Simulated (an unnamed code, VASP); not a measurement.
# One calculation of CuO2, two programs

```
Cu O
1.0
     0.00000    2.38448    2.38448
     2.38448    0.00000    2.38448
     2.38448    2.38448    0.00000
Cu O
1 2
Direct
  0.00000 0.00000 0.00000
  0.25000 0.25000 0.25000
  0.75000 0.75000 0.75000
```

Alike in both runs: task single point; functional PBEsol; k mesh 16 × 16 × 16; occupations gaussian, width 0.1 eV; no spin polarisation.

|  | VASP | unnamed code |
| --- | --- | --- |
| version | VASP 6.6.1 | unnamed code |
| potentials or method | VASP PAW PBE potentials, release 64 (Cu, O) | scalar-relativistic, plane waves, PAW |
| plane-wave cutoff (eV) | 520 | 420 |
| valence electrons in the cell | 23 | 31 |

```tsv
	VASP	unnamed code	unnamed code less VASP
gap on the k mesh at the Fermi level (eV)	none	none	-
pressure (GPa)	-1.3	-1.6	-0.33
```

A gap of «none» marks a metal or a gap that the smearing closes. With one functional, cell and mesh, what is left measures potentials, basis and numerics. The two sets of potentials don't hold the same shells in valence.

Caveats: the PAW data sets were made with another functional, which shifts forces and pressure a little (VASP); an odd number of electrons without spin polarisation forces a metal; a magnetic or distorted state may lie lower; the run has no spin polarisation; semilocal functionals often make such compounds metallic where correlation or magnetic order opens a gap, which also shifts bond lengths.

Time and hardware:

- unnamed code: 4 s of wall time on 1 thread of a virtual AMD Turin (Zen 5), started by `dft run input.yaml --threads 1 --pin off --max-ram 2560MiB --backend cpu --events-out ev --progress --plain --runs-dir out`.

Each run was timed once on a host shared with other jobs, which can slow it. A run may also have computed things that aren't shown. The unnamed code was a development build. These times show the scale of the cost.
